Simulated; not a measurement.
An input:

```yaml
crystal:
  lattice:
    - [2.4730684377, 0.0, 0.0]
    - [-1.2365342188, 2.1417400923, 0.0]
    - [0.0, 0.0, 8.6707878933]
  atoms:
    - { symbol: Cr, position: [1.0, 0.0, 0.0] }
    - { symbol: Cr, position: [1.0, 0.0, 0.5] }
    - { symbol: Cr, position: [0.3333333333, 0.6666666667, 0.25] }
    - { symbol: Cr, position: [0.6666666667, 0.3333333333, 0.75] }
hamiltonian:
  xc: pbesol
  pseudopotentials:
    kind: paw
    paw:
      Cr: "pseudopotentials/Cr.paw"
basis:
  ecutwfc: 420
  fft_grid_basis: typed
kpoints:
  mp_grid: { grid: [19, 19, 5], shift: [0, 0, 0] }
magnetization:
  spin_polarized: false
scf:
  occupations: { method: fermi_dirac, width: 0.1 }
```

Output

```
Warning: the record states the generating functional pbe (its physics header spells it `PBE`), which answers neither for hamiltonian.xc's functional nor for the pbesol family's — results may be inconsistent (PPs are generated against a specific XC)
Engine: dft, x86_64-unknown-linux-gnu
Pseudopotentials: kind: paw
Pseudopotential: Cr, paw, valence charge 14, recommended cutoff 420 eV (normal) 
Functional definition: PBEsol
  exchange = pbesol_x
  correlation = pbesol_c
Crystal: 4 atoms, lattice volume = 45.926 Å³
Basis set: ecut = 420 eV, 851 PW (Γ)
Bands: 34, of which v1, the nominal top of the filled ones, is band 28 counted from 1 (27 counted from 0)
Symmetry: 24 space group operations
Space group: P63/mmc (ITA 194), of the structure as read, at distance tolerance 3.6e-5 Å
k-points: 120 of 1805
Non-local potential: Cr, projectors of the file, l = 0: 3, l = 1: 2, l = 2: 3, l = 3: 1
PAW form: soft (Blöchl's): semilocal exchange-correlation on the pseudo side does not see the compensation charge
PAW frozen core: Cr, regenerated for the run's functional, and the local potential with it (the file was generated under x = pbe(κ = 0.804, μ = 0.2195149727645171), c = pbe(β = 0.06672455060314922))
PAW one-centre angular grid: Cr, 590 points (default); XC on 64 Gauss nodes
Initial density: superposition of atomic densities (neutral atoms: chi_scale 0, normalization atom), corrected by the library's trained network
Initial wavefunctions: pseudopotential atomic-orbital guess
Functional: x = pbesol(κ = 0.804, μ = 0.12345679012345678), c = pbesol(β = 0.046)
SCF iter   1: F=—  HF=-13395.242217 eV  |F-HF|=—  |Δ(HF+E_count)|=         —  Δρ=7.93e-3  dr2=1.40e-2  ethr=1.77e-3  ⟨swp⟩=3.2  Hψ=11626  notcnv=0
SCF iter   2: F=—  HF=-13395.238861 eV  |F-HF|=—  |Δ(HF+E_count)|=   3.36e-3  Δρ=3.32e-3  dr2=2.85e-3  ethr=2.50e-5  ⟨swp⟩=2.2  Hψ=7381  notcnv=0
SCF iter   3: F=—  HF=-13395.238802 eV  |F-HF|=—  |Δ(HF+E_count)|=   5.96e-5  Δρ=1.00e-3  dr2=1.89e-4  ethr=5.09e-6  ⟨swp⟩=1.0  Hψ=4085  notcnv=0
SCF iter   4: F=—  HF=-13395.238798 eV  |F-HF|=—  |Δ(HF+E_count)|=   3.41e-6  Δρ=1.41e-4  dr2=4.16e-6  ethr=3.37e-7  ⟨swp⟩=2.4  Hψ=6643  notcnv=0
SCF iter   5: F=—  HF=-13395.238811 eV  |F-HF|=—  |Δ(HF+E_count)|=   1.30e-5  Δρ=3.10e-5  dr2=1.89e-7  ethr=7.43e-9  ⟨swp⟩=2.2  Hψ=6205  notcnv=0
SCF iter   6: F=-13395.238811 eV  HF=-13395.238812 eV  |F-HF|=5.72e-8  |Δ(HF+E_count)|=   1.71e-7  Δρ=1.32e-5  dr2=5.81e-8  ethr=1.79e-10  ⟨swp⟩=2.1  Hψ=8045  notcnv=0
SCF 1 converged in 6 iterations: F = -13395.238811 eV  dr2 = 5.81e-8
SCF converged after 6 iterations
Free energy (F): -13395.238811 eV
Harris-Foulkes:  -13395.238812 eV  (|F-HF|=5.72e-8)
Internal energy: -13395.029926 eV  (E = F + TS)
E sigma→0 (E₀):  -13395.134369 eV
Entropy (-TS):   -0.208885 eV (-52.221 meV/atom)
Fermi energy:    19.236553 eV
--- Per-component energies (eV) ---
  E_band       = -565.722852
  E_kinetic    = 1377.460047
  E_local      = -4701.730788  (includes V_loc(G=0)·N_el)
  E_nonlocal   = 323.213052
  E_hartree    = 2053.668474
  E_xc         = -557.104358
  E_vxc        = -713.886085  (∫ρ·V_xc dr)
  E_paw        = -4669.948288  (= ΣΔE_a)
  E_vpaw       = -958.117727  (= ΣTr[D̂ρ^β])
  E_aug_tail   = 0.001409  (compensation charges beyond the density's cutoff)
  E_ewald      = -7221.229472
  E_core_change = 0.639998  (= ΣΔE_core)
  E_smearing   = -0.208885  (= −TS)
  E_closure    = -0.000000  (closes the sum)
  Σ components = -13395.238811   (vs F -13395.238811, Δ=0.00e0)
```

Command:

```sh
dft run input.yaml --threads 2 --pin off --max-ram 5120MiB --backend cpu --events-out ev --progress --plain --runs-dir out
```

On 2 threads of Intel(R) Xeon(R) Platinum 8488C (Sapphire Rapids) (shared host) this took about 3.4 s of wall time and 5.5 s of CPU time.
